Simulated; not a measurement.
Method: DFT PBE, scalar-relativistic, plane waves, PAW. All cells share a 420 eV cutoff and Γ-centred k meshes spaced about 0.3 Å⁻¹ or finer (0.25 for metals, 2π included). No spin polarisation.

All energies are static (0 K, no zero-point motion).

Compare these two cells of Al3BN2, each relaxed at this level.

1. Space group P6_3/mmc (No. 194), hexagonal, a = 2.868 Å, c = 15.741 Å. Around Al on a site of symmetry 3m lie 3 N at 2.04 Å and 3 B at 2.28 Å; Al on a site of symmetry -3m has 6 N at 2.03 Å; around B lie 6 Al at 2.28 Å; N is surrounded by 6 Al at 2.03–2.04 Å.

2. Space group P3m1 (No. 156), trigonal, a = 3.103 Å, c = 8.525 Å. Around Al on its first site lie 4 N at 1.87–1.91 Å; Al on its second site has 3 N at 1.92 Å and 1 B at 2.14 Å; Al on its third site has 1 N at 1.88 Å and 3 B at 2.20 Å; B has 4 Al at 2.14–2.20 Å; around N on its first site lie 4 Al at 1.87–1.92 Å; 1 more site not described.

Task: Which would you expect to be lower, and how large is the difference?

Result: They are level within the accuracy (4 meV/atom apart, with cell 2 the lower in these runs). Cell 1 has space group P6_3/mmc (No. 194), 9.3 Å³/atom and no gap on its mesh; cell 2 has space group P3m1 (No. 156), 11.8 Å³/atom and no gap. Counting B or N atoms around Al (for each partner element, those within 1.25 times its shortest distance or 1.15 times the sum of covalent radii, where it is the nearest in units of that sum or under 1.3), cell 1 has Al 6 and cell 2 has Al 4. Both come from trial cells of a structure search, whose lowest cell (I-4m2, 11.9 Å³/atom) lies 41 meV/atom below the lower of the two.

The k mesh leaves some 4 meV/atom of noise in the energy of each metallic cell. A magnetic state wasn't ruled out in cells without spin, among them P6_3/mmc, P3m1. Trial moments fell under 0.15 μB along the way in P3m1; another start might hold them. Cells relaxed within their symmetry can be saddle points. Some types were kept out of the candidates beforehand, so the set may lack a known form.

Wall-clock times with 6 to 12 atoms in the input, where recorded: PBE single point (4 runs), 14 to 16 s each; PBE cell relaxation (3 runs), 61 s to 3.3 min each. They ran on one thread of Intel Xeon at 2.5 GHz (Skylake/Cascade Lake). Launch command: `dft run input.yaml --threads 1 --pin off --max-ram 2560MiB --backend cpu --events-out ev --progress --plain --runs-dir out`. Each time covers all that its run computed. The hosts were shared, and the program was a development build.
